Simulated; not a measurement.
Computed with DFT PBE, scalar-relativistic, plane waves, PAW. Settings: cutoff 420 eV, Γ-centred meshes spaced at most about 0.3 Å⁻¹, and about 0.25 Å⁻¹ or finer for metals (2π included), Gaussian smearing. No spin polarisation.

All energies are static (0 K, no zero-point motion).

Two relaxed structures of Si₂Sn₃:

A.

```yaml
crystal:
  lattice:
    - [4.02988, 0.00000, 0.00000]
    - [0.00000, 4.02988, 0.00000]
    - [0.00000, 0.00000, 7.59218]
  atoms:
    - { symbol: Si, position: [0.50000, 0.00000, 0.27629] }
    - { symbol: Si, position: [0.00000, 0.50000, 0.72371] }
    - { symbol: Sn, position: [0.00000, 0.00000, 0.00000] }
    - { symbol: Sn, position: [0.50000, 0.00000, 0.65358] }
    - { symbol: Sn, position: [0.00000, 0.50000, 0.34642] }
```

B.

```yaml
crystal:
  lattice:
    - [3.65098, 0.00000, 0.00000]
    - [-1.82549, 3.16184, 0.00000]
    - [0.00000, 0.00000, 21.19492]
  atoms:
    - { symbol: Si, position: [0.33333, 0.66667, 0.66477] }
    - { symbol: Si, position: [0.33333, 0.66667, 0.28470] }
    - { symbol: Si, position: [0.66667, 0.33333, 0.71530] }
    - { symbol: Si, position: [0.66667, 0.33333, 0.33524] }
    - { symbol: Sn, position: [0.33333, 0.66667, 0.81805] }
    - { symbol: Sn, position: [0.33333, 0.66667, 0.06001] }
    - { symbol: Sn, position: [0.33333, 0.66667, 0.43709] }
    - { symbol: Sn, position: [0.66667, 0.33333, 0.93999] }
    - { symbol: Sn, position: [0.66667, 0.33333, 0.18195] }
    - { symbol: Sn, position: [0.66667, 0.33333, 0.56291] }
```

Question: Which is lower in energy, and by how much?

Answer: B is lower, by 101 meV/atom. A has space group P-4m2 (No. 115), 24.7 Å³/atom and no gap on its mesh; B has space group P-3m1 (No. 164), 24.5 Å³/atom and no gap. Counting Si atoms around Sn (those within 1.25 times the shortest such distance or 1.15 times the sum of covalent radii, 1.27 where that leaves under three; the shortest distance is added where it exceeds 1.18 times the sum of covalent radii; a slash parts the counts of unlike sites), A has Sn 4/5 and B has Sn 1 from 4.8 Å/4 from 3.0 Å. Even the lower one lies +0.21 eV/atom against the reference forms of the elements (uncorrected), so neither is stable at this level. Both come from invented guesses. The lowest form computed isn't among them: it has Si and Sn ordered on diamond sites, space group R-3m (No. 166), 29.6 Å³/atom and lies 52 meV/atom below the best shown.

Cells relaxed within their symmetry can be saddle points. Some structure types and database cells were kept out of the candidates from the start, so a known form may be missing.
